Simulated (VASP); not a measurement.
A run of VASP 6.6.1 is set up as follows.

Contents of INCAR:

```
SYSTEM = GeSe
PREC = Accurate ; ENCUT = 520
EDIFF = 1E-6 ; ISMEAR = -1
SIGMA = 0.02 ; LREAL = .FALSE.
LASPH = .TRUE. ; NELM = 100
ALGO = Fast ; ISIF = 2
LWAVE = .FALSE. ; LCHARG = .FALSE.
GGA = PS ; NBANDS = 17
```

The input KPOINTS:

```
regular mesh
0
G
  6 6 6
  0 0 0
```

The input POSCAR:

```
GeSe
1.0
    0.0000000000      2.8108905636      2.8108905636
    2.8108905636      0.0000000000      2.8108905636
    2.8108905636      2.8108905636      0.0000000000
Ge Se
1 1
Direct
    0.0000000000      0.0000000000      0.0000000000
    0.5000000000      0.5000000000      0.5000000000
```

Potentials or basis: VASP PAW PBE potentials, release 64 (Ge_d, Se).

The run is started by

```sh
$ cat potpaw_PBE.64/Ge_d/POTCAR potpaw_PBE.64/Se/POTCAR > POTCAR
$ mpirun -np 1 vasp_std > vasp.out
```

Problem. Estimate the pressure.

Solution. -2.3 GPa.

Problem. What does it give for the band gap on the k mesh?

Solution. 0.19 eV, direct.

Caveat: the PAW data sets were made with another functional, which shifts forces and pressure a little. A k mesh can miss the band edges.

Cost: the PBEsol single point behind this (2 atoms in its input) took 11 s (wall time) on one MPI rank of Intel Xeon Platinum 8488C (Sapphire Rapids). The host was shared with other jobs, which can slow a run.
